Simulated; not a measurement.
Theory: DFT PBE, scalar-relativistic, plane waves, PAW. Cutoff 420 eV, Γ-centred 12×12×14 mesh (3-atom cell), Gaussian smearing of 0.10 eV, collinear spin.

Energies over the elements count from the elements' standard structures at the same level, with no fitted energy shifts.

Task: Give a relaxed trial structure of a tetragonal metal made of Se and V, with a formation energy near −0.06 eV/atom, about 20 Å³ per atom and a net moment near 0.7 μB per atom, in a cell of 3 atoms.

Result: VSe₂, space group P4/mmm (No. 123). V is surrounded by 8 Se at 2.72 Å and 2 V at 3.35 Å; around Se lie 4 V at 2.72 Å, 4 Se at 3.02 Å and 2 Se at 3.35 Å.

```
CELL_PARAMETERS angstrom
4.27512 0.00000 0.00000
0.00000 4.27512 0.00000
0.00000 0.00000 3.35053
ATOMIC_POSITIONS crystal
V 0.50000 0.50000 0.50000
Se 0.00000 0.50000 0.00000
Se 0.50000 0.00000 0.00000
```

| Item | Value |
| --- | --- |
| Volume per atom | 20.41 Å³ |
| Density | 5.66 g/cm³ |
| Formation energy | −0.06 eV/atom |
| Gap on the 12×12×14 mesh of the 3-atom cell | 0 eV (a metal) |
| Net moment per atom | 0.74 μB |
| Moment by site | V 2.1 μB |

The cell was found from a structure generator's guess, not taken from experiment. Other answers may fit too; this one was computed.

No Hubbard U is applied to the 3d shell of V. The reference form of Se is held partly by dispersion forces, which this level lacks. Another magnetic order may lie lower. A structure relaxed within its symmetry needn't be a true minimum. Site moments count only spheres around the atoms; the net moment includes the space between them.

Wall-clock times with 3 atoms in the input, where recorded: PBE single point, 7.3 s; PBE cell relaxation (3 runs), 21 s to 4.7 min each. They ran on one thread of Arm Neoverse V1. Launch command: `dft run input.yaml --threads 1 --pin off --max-ram 2048MiB --backend cpu --events-out ev --progress --plain --runs-dir out`. Each time covers all that its run computed. The hosts were shared, and the program was a development build.
